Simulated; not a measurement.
ZrTiO4 on the sites of InPS4 (No. 82): a relaxation of cell and atoms in a plane-wave code (PBEsol). It starts from a supercell of the PBEsol minimum, slightly strained and with each coordinate displaced at random by about 0.15 Å.

input.yaml:
```yaml
crystal:
  lattice:
    - [-3.0609441117, 3.0700356966, 4.3422265419]
    - [3.0907211629, -3.0592420465, 4.3556362956]
    - [3.1272149897, 3.1255129245, -4.3346019762]
  atoms:
    - { symbol: Zr, position: [-0.052165567, -0.0100750735, -0.0447338435] }
    - { symbol: Ti, position: [0.803786478, 0.2869596505, 0.5306648099] }
    - { symbol: O, position: [-0.0942158463, 0.6175321973, 0.7483984158] }
    - { symbol: O, position: [0.8762469215, 0.0898459214, 0.1824559955] }
    - { symbol: O, position: [0.8063283048, 1.1014624291, 0.7268350602] }
    - { symbol: O, position: [0.3776934368, 0.1624746391, 0.2923935504] }
kpoints:
  mp_grid: { grid: [4, 4, 4] }
hamiltonian:
  xc: pbesol
scf:
  occupations: { method: fermi_dirac, width: 0.05 }
relax:
  f_tol: 0.01
  cell: {}
  max_steps: 120
output:
  write_density: true
  write_potential: true
  elf: true
  volumetric_format: npy
```

Command: `dft run input.yaml --threads 2 --pin off --max-ram 2211MiB --backend cpu --events-out ev --progress --plain --runs-dir out`. Wall time 82 s on 2 threads of Arm Neoverse V2, on a shared host, load about 0.5 per core; peak host memory 0.51 GiB.

Abridged output:
```
Functional definition: PBEsol
Crystal: 6 atoms, lattice volume = 167.515 Å³
Basis set: ecut = 420 eV, 3281 PW (Γ)
Bands: 30, of which v1, the nominal top of the filled ones, is band 24 counted from 1 (23 counted from 0)
Symmetry: 1 space group operations
Space group: P1 (ITA 1)
k-points: 36 of 64 (time reversal used)
preconditioner: auto → Resta (q_TF=auto, 2.215 Å⁻¹)  ε∞=4.3  [insulator: Δε(μ)=1.690 eV  σ=0.050 eV  ℏωp=16.2 eV]
relax step 1: F+E_penalty+E_count = -8846.78429267 eV  max|allowed force component| = 2.082e1 eV/Å  Δτ_max = 0.0000 Å  P = +11.958 GPa  Ω = 167.515 Å³
relax step 2: F+E_penalty+E_count = -8852.73887782 eV  max|allowed force component| = 6.330e0 eV/Å  Δτ_max = 0.1948 Å  P = +0.755 GPa  Ω = 166.762 Å³
relax step 3: F+E_penalty+E_count = -8853.58535725 eV  max|allowed force component| = 4.604e0 eV/Å  Δτ_max = 0.1978 Å  P = +2.693 GPa  Ω = 158.893 Å³
relax step 4: F+E_penalty+E_count = -8854.18342417 eV  max|allowed force component| = 3.161e-1 eV/Å  Δτ_max = 0.1793 Å  P = +0.012 GPa  Ω = 161.549 Å³
relax step 5: F+E_penalty+E_count = -8854.22524696 eV  max|allowed force component| = 1.572e-2 eV/Å  Δτ_max = 0.1046 Å  P = +0.030 GPa  Ω = 162.977 Å³
relax step 6: F+E_penalty+E_count = -8854.22587982 eV  max|allowed force component| = 3.653e-3 eV/Å  Δτ_max = 0.0520 Å  P = +0.007 GPa  Ω = 163.325 Å³
relax step 7: F+E_penalty+E_count = -8854.22560531 eV  max|allowed force component| = 1.024e-2 eV/Å  Δτ_max = 0.0361 Å  P = -0.090 GPa  Ω = 163.566 Å³
relax step 8: F+E_penalty+E_count = -8854.22616135 eV  max|allowed force component| = 1.463e-2 eV/Å  Δτ_max = 0.0042 Å  P = +0.055 GPa  Ω = 163.306 Å³
relax step 9: F+E_penalty+E_count = -8854.22599307 eV  max|allowed force component| = 3.532e-4 eV/Å  Δτ_max = 0.0014 Å  P = +0.001 GPa  Ω = 163.404 Å³
relax step 10: F+E_penalty+E_count = -8854.21859163 eV  max|allowed force component| = 7.044e-4 eV/Å  Δτ_max = 0.0000 Å  P = -0.077 GPa  Ω = 163.404 Å³  (SCF on a basis re-selected at this cell)
relax step 11: F+E_penalty+E_count = -8854.21896074 eV  max|allowed force component| = 1.223e-4 eV/Å  Δτ_max = 0.0008 Å  P = -0.001 GPa  Ω = 163.269 Å³
relax step 12: F+E_penalty+E_count = -8854.21856302 eV  max|allowed force component| = 1.051e-4 eV/Å  Δτ_max = 0.0000 Å  P = -0.003 GPa  Ω = 163.269 Å³  (SCF on a basis re-selected at this cell)
WARN: The output density's exchange-correlation potential varies sharply where the density is thin. Do not read a vacuum level from v_tot or v_xc, or from such a field of the output density. […]
Free energy (F): -8854.218563 eV
Fermi energy:    1.444760 eV
--- Stress (GPa, compression-positive) ---
       -0.006359      -0.007308      -0.001903
       -0.007308      -0.004220      -0.000409
       -0.001903      -0.000409       0.000856
  P = ⅓ Tr σ = -0.0032 GPa (-0.032 kbar)
--- Relaxed structure (10 steps of the walk, 10 accepted, 2 SCFs on fresh bases) ---
  F+E_penalty+E_count = -8854.21856302 eV   max|allowed force component| = 1.051e-4 eV/Å
  cell:  # Å, volume = 163.2688 Å³
    - [-3.066497, 3.066618, 4.337018]
    - [3.066957, -3.066470, 4.337226]
    - [3.068736, 3.068713, -4.336927]
  atoms:
    - { symbol: Zr, position: [-0.005389, -0.000321, -0.010674] }
    - { symbol: Ti, position: [0.744613, 0.249718, 0.489345] }
    - { symbol: O, position: [-0.135302, 0.610265, 0.729649] }
    - { symbol: O, position: [0.864940, 0.129568, 0.249097] }
    - { symbol: O, position: [0.864766, 1.129542, 0.729746] }
    - { symbol: O, position: [0.384046, 0.129428, 0.248852] }
```

Planar averages along the third cell vector, from rho_z.tsv and v_z.tsv (valence density with its augmentation; electrostatic potential energy of an electron, of which only differences have a meaning):
```csv
z (Å),ρ (e/Å³),v_es (eV)
0.00,0.242,1.04
0.27,0.241,1.38
0.55,0.235,1.98
0.82,0.250,2.00
1.09,0.314,1.77
1.36,0.382,1.49
1.50,0.395,1.45
1.77,0.363,1.64
2.05,0.287,2.08
2.32,0.254,2.68
2.59,0.284,3.04
2.86,0.316,2.94
3.14,0.317,2.94
3.41,0.285,3.04
3.68,0.254,2.69
3.95,0.286,2.09
4.23,0.361,1.65
4.50,0.395,1.45
4.64,0.383,1.48
4.91,0.316,1.76
5.18,0.250,1.99
5.45,0.235,1.98
5.73,0.241,1.40
6.00,0.242,1.05
```

The walk took 10 steps, besides SCFs solved again on a fresh basis, and changed the volume by -2.5 %. The last SCF, on a fresh basis, lies 1239 meV an atom below the first. Final cell: the symmetry is F-43m (No. 216, cubic); conventional cell a = 8.676 Å, 27.21 Å³ an atom. Zr has 4 O at 1.95 Å; Ti has 4 O at 1.81 Å; O has 1 Ti at 1.81 Å and 1 Zr at 1.95 Å.

No spin polarisation. The prototype was imposed, so other structures may be more stable.
